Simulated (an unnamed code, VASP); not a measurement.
## One calculation of PtS2, two programs

```
Pt S
1.0
     3.54123    0.00000    0.00000
    -1.77062    3.06680    0.00000
     0.00000    0.00000   32.00000
Pt S
1 2
Direct
  0.00000 0.00000 0.50000
  0.33333 0.66667 0.53881
  0.66667 0.33333 0.46119
```

The cell was built by a generator and needn't be a form met in nature.

Alike in both runs: functional PBE; dispersion D3(BJ); k mesh 9 × 9 × 1; occupations gaussian, width 0.02 eV; no spin polarisation.

The unnamed code relaxed the structure, and its values are those at the end. VASP's run is a single point on that final structure, the one shown.

|  | VASP | unnamed code |
| --- | --- | --- |
| version | VASP 6.6.1 | unnamed code |
| potentials or method | VASP PAW PBE potentials, release 64 (Pt, S) | scalar-relativistic, plane waves, PAW |
| plane-wave cutoff (eV) | 520 | 420 |
| valence electrons in the cell | 22 | 30 |

```tsv
	VASP	unnamed code	unnamed code less VASP
gap on the k mesh at the Fermi level (eV)	1.84	1.84	-0.002
least direct gap on the mesh (eV)	1.92	1.92	-0.003
rms of the force components (eV/Å)	0.019	0.000	-0.0185
```

The two sets of potentials don't hold the same shells in valence.

Caveats: spin-orbit coupling is left out, which moves the levels of the heavy elements. Expect the measured gap to be larger: semilocal functionals such as PBE lack the derivative discontinuity.

Cost of the runs:

- unnamed code: 24 s of wall time on 1 thread of an AMD EPYC 9R14 (Zen 4), started by `dft run input.yaml --threads 1 --pin off --max-ram 3072MiB --backend cpu --events-out ev --progress --plain --runs-dir out`.

Each time is that of a single run on a host shared with other jobs, which can slow it. The unnamed code's time covers its whole relaxation, of 8 steps. The unnamed code was a development build. These times show the scale of the cost.
